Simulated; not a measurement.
## Calculated with an electronic-structure code: RbCrF3, relaxation

The command:

```bash
dft run input.yaml --threads 2 --pin off --max-ram 4096MiB --backend cpu --events-out ev --progress --plain --runs-dir out
```

Input:

```yaml
crystal:
  lattice:
    - [4.24269474, 0.0, 0.0]
    - [0.0, 4.24269474, 0.0]
    - [0.0, 0.0, 4.24269474]
  atoms:
    - { symbol: Cr, position: [0.0, 0.0, 0.0], spin: 4.0 }
    - { symbol: F, position: [0.5, 0.0, 0.0] }
    - { symbol: F, position: [0.0, 0.5, 0.0] }
    - { symbol: F, position: [0.0, 0.0, 0.5] }
    - { symbol: Rb, position: [0.5, 0.5, 0.5] }
kpoints:
  mp_grid: { grid: [6, 6, 6], shift: [0, 0, 0] }
magnetization:
  spin_polarized: true
scf:
  occupations: { method: fermi_dirac }
  lower_state_search: "off"
hamiltonian:
  pseudopotentials: { kind: paw }
  xc: pbe
  hubbard:
    projectors: all-electron-ortho-atomic
    sites: [{ species: Cr, l: d, u_eff: 2.62 }]
basis:
  ecutwfc: 420
  fft_grid_basis: typed
relax:
  max_steps: 80
  cell: { p_target: 0.0 }
output:
  forces: true
  stress: true
  eigenvalues: true
  bader: true
  populations: true
  elf: true
  write_potential: true
  volumetric_format: npy
  dos:
    e_range: [-12, 8]
    de: 0.05
    projected: { site_lists: { Cr: [Cr], F: [F], Rb: [Rb] } }
  write_density: true
checkpoint:
  read: saved_state
```

Origin of the cell: a known structure type with other elements, at an estimated volume, so it need not be a known compound.

The smearing width isn't typed, so it takes its default of 0.1 eV.

The saved state is a converged single point of the same cell, with its larger moments on Cr1 up.

Steps («new basis» is an SCF on plane waves selected anew at the same cell):

| step | ΔF (meV/atom) | max force component (eV/Å) | P (GPa) | volume (Å³) | SCF iterations | step was |
| --- | --- | --- | --- | --- | --- | --- |
| 1 | 0.0 | 0.000 | 1.06 | 76.37 | 8 | accepted |
| 2 | -0.2 | 0.000 | 0.26 | 77.20 | 6 | accepted |
| 3 | -0.1 | 0.000 | 0.00 | 77.48 | 5 | accepted |
| 4 | -0.8 | 0.000 | 0.11 | 77.48 | 7 | new basis |
| 5 | -0.7 | 0.000 | 0.01 | 77.59 | 5 | accepted |
| 6 | -0.8 | 0.000 | 0.01 | 77.59 | 6 | new basis |

Step 1, with forces in eV/Å:

```xyz
5
Lattice="4.243 0.000 0.000 0.000 4.243 0.000 0.000 0.000 4.243" Properties=species:S:1:pos:R:3:forces:R:3 pbc="T T T" step=1
Cr    0.000    0.000    0.000    0.000    0.000    0.000
F     2.121    0.000    0.000    0.000    0.000    0.000
F     0.000    2.121    0.000    0.000    0.000    0.000
F     0.000    0.000    2.121    0.000    0.000    0.000
Rb    2.121    2.121    2.121    0.000    0.000    0.000
```

Step 2, with forces in eV/Å:

```xyz
5
Lattice="4.258 0.000 0.000 0.000 4.258 0.000 0.000 0.000 4.258" Properties=species:S:1:pos:R:3:forces:R:3 pbc="T T T" step=2
Cr    0.000    0.000    0.000    0.000    0.000    0.000
F     2.129    0.000    0.000    0.000    0.000    0.000
F     0.000    2.129    0.000    0.000    0.000    0.000
F     0.000    0.000    2.129    0.000    0.000    0.000
Rb    2.129    2.129    2.129    0.000    0.000    0.000
```

Step 4, with forces in eV/Å:

```xyz
5
Lattice="4.263 0.000 0.000 0.000 4.263 0.000 0.000 0.000 4.263" Properties=species:S:1:pos:R:3:forces:R:3 pbc="T T T" step=4
Cr    0.000    0.000    0.000    0.000    0.000    0.000
F     2.132    0.000    0.000    0.000    0.000    0.000
F     0.000    2.132    0.000    0.000    0.000    0.000
F     0.000    0.000    2.132    0.000    0.000    0.000
Rb    2.132    2.132    2.132    0.000    0.000    0.000
```

Step 6, with forces in eV/Å:

```xyz
5
Lattice="4.265 0.000 0.000 0.000 4.265 0.000 0.000 0.000 4.265" Properties=species:S:1:pos:R:3:forces:R:3 pbc="T T T" step=6
Cr    0.000    0.000    0.000    0.000    0.000    0.000
F     2.133    0.000    0.000    0.000    0.000    0.000
F     0.000    2.133    0.000    0.000    0.000    0.000
F     0.000    0.000    2.133    0.000    0.000    0.000
Rb    2.133    2.133    2.133    0.000    0.000    0.000
```

- Free energy lowered by: 0.8 meV/atom
- Volume change: 1.60 %
- Final pressure: 0.01 GPa
- Relaxation steps listed: 6
- Site moments at the end (small spheres, which read low): Cr1 +3.3 μB
- Total moment: 4.00 μB

Caveats: the magnetic state was chosen at the start cell and may not be the lowest after relaxing; the relaxation held the start's symmetry, so the end may be a saddle point.

It ran for 30 s on 2 threads of Arm Neoverse V2 (shared host), peak memory 0.44 GiB, from a saved density.
